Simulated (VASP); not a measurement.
A VASP 6.6.1 single-point calculation on CdO

INCAR

```
NELM = 72
ISIF = 2
SIGMA = 0.02
LREAL = .TRUE.
ISMEAR = -1
NSW = 0
IBRION = -1
METAGGA = R2SCAN
LASPH = .TRUE.
PREC = Accurate
ENCUT = 450
EDIFF = 1E-7
LCHARG = .FALSE.
LWAVE = .FALSE.
NBANDS = 16
ALGO = Normal
```

KPOINTS

```
KPOINTS created by Atomic Simulation Environment
0
Gamma
8 8 8
0 0 0
```

POSCAR

```
Cd O
 1.0000000000000000
    -0.0000000000000000    2.5357177757246845    2.5357177757246845
     2.5357177757246845    0.0000000000000000    2.5357177757246845
     2.5357177757246845    2.5357177757246845    0.0000000000000000
 Cd  O
   1   1
Cartesian
  0.0000000000000000  0.0000000000000000 -0.0000000000000000
  1.2678588878623422  1.2678588878623422  1.2678588878623422
```

The recommended PBE PAW datasets give the neutral cell 18 valence electrons.

Command

```
mpirun -np 1 vasp_std
```

Problem. How does this run end, and what does it give?

Solution. It converged. Results: gap between bands v and c on the k mesh 0.04 eV; least direct gap on the k mesh 0.04 eV; pressure -4.6 GPa. Band v is the last that the valence electrons fill when counted band by band, and c is the next.

OSZICAR

```
N       E                     dE             d eps       ncg     rms          rms(c)
DAV:   1     0.857460836327E+02    0.85746E+02   -0.94595E+03   960   0.101E+03
DAV:   2    -0.324633618003E+02   -0.11821E+03   -0.10903E+03  1064   0.276E+02
DAV:   3    -0.358872073916E+02   -0.34238E+01   -0.34183E+01  1064   0.530E+01
DAV:   4    -0.358962806440E+02   -0.90733E-02   -0.90731E-02  1192   0.270E+00
DAV:   5    -0.358963179420E+02   -0.37298E-04   -0.37298E-04  1080   0.154E-01    0.103E+01
DAV:   6    -0.283356821414E+02    0.75606E+01   -0.51692E+00  1360   0.480E+01    0.107E+01
DAV:   7    -0.284027717277E+02   -0.67090E-01   -0.64380E-01   952   0.875E+00    0.529E+00
DAV:   8    -0.284115964963E+02   -0.88248E-02   -0.90340E-02  1000   0.442E+00    0.956E-01
DAV:   9    -0.284105903500E+02    0.10061E-02   -0.26637E-02  1056   0.167E+00    0.278E-01
DAV:  10    -0.284103996670E+02    0.19068E-03   -0.19430E-03   952   0.415E-01    0.175E-01
DAV:  11    -0.284104968348E+02   -0.97168E-04   -0.25785E-03  1072   0.499E-01    0.139E-01
DAV:  12    -0.284103753543E+02    0.12148E-03   -0.14040E-04  1064   0.125E-01    0.677E-02
DAV:  13    -0.284103325854E+02    0.42769E-04   -0.89776E-05  1024   0.802E-02    0.221E-02
DAV:  14    -0.284103277878E+02    0.47976E-05   -0.13168E-05  1072   0.343E-02    0.507E-03
DAV:  15    -0.284103280018E+02   -0.21409E-06   -0.51594E-07  1104   0.746E-03    0.388E-03
DAV:  16    -0.284103278543E+02    0.14759E-06   -0.21088E-07   904   0.427E-03    0.138E-03
DAV:  17    -0.284103278414E+02    0.12850E-07   -0.38277E-08   496   0.167E-03
   1 F= -.28410328E+02 E0= -.28410243E+02  d E =-.169964E-03
```

These settings aren't sound, so the numbers aren't properties of the crystal.

On sound settings r²SCAN gives a gap of 0.04 eV on its mesh and a pressure of 1.5 GPa for the intended cell.

Time and hardware: the VASP run behind this (2 atoms in its input) took 61 s on one MPI rank of Intel Xeon Platinum 8488C. The host was shared with other jobs.
